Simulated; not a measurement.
Static calculation, NdN

System: NdN (rock salt type), 2 atoms in the cell.

Input (lattice in Å, positions in fractions of it)
```yaml
crystal:
  lattice:
    - [0, 2.566, 2.566]
    - [2.566, 0, 2.566]
    - [2.566, 2.566, 0]
  atoms:
    - { symbol: Nd, position: [0, 0, 0] }
    - { symbol: "N", position: [0.5, 0.5, 0.5] }
kpoints:
  mp_grid: { grid: [8, 8, 8] }
hamiltonian:
  xc: pbe
  pseudopotentials: { kind: paw, source: dft }
scf:
  occupations: { method: fermi_dirac, width: 0.1 }
  convergence: { dr2_threshold: "1e-10 eV" }
  max_iter: 300
  n_bands: 26
output:
  forces: true
  stress: true
  eigenvalues: true
```

These are results of PBE, plane waves, PAW datasets (earlier set, tuned by hand), not measurements.

What the run gave

```
Plane-wave cutoff used : 870 eV
Pressure               : -11.03 GPa
Smearing term TS       : 253.2 meV/atom
Gap on the mesh        : none (metallic)
Valence electrons      : 19
Irreducible k-points   : 29
CPU time               : about 9 core-seconds on a shared host
```

Stress tensor in GPa, compression positive:
```
-11.03   0.00   0.00
  0.00 -11.03   0.00
  0.00   0.00 -11.03
```

The stress includes the program's correction for the finite plane-wave basis.

The k-mesh is modest, so these values aren't fully converged in k. The open f shell is treated without spin here, so this is a model state and not the ground state.
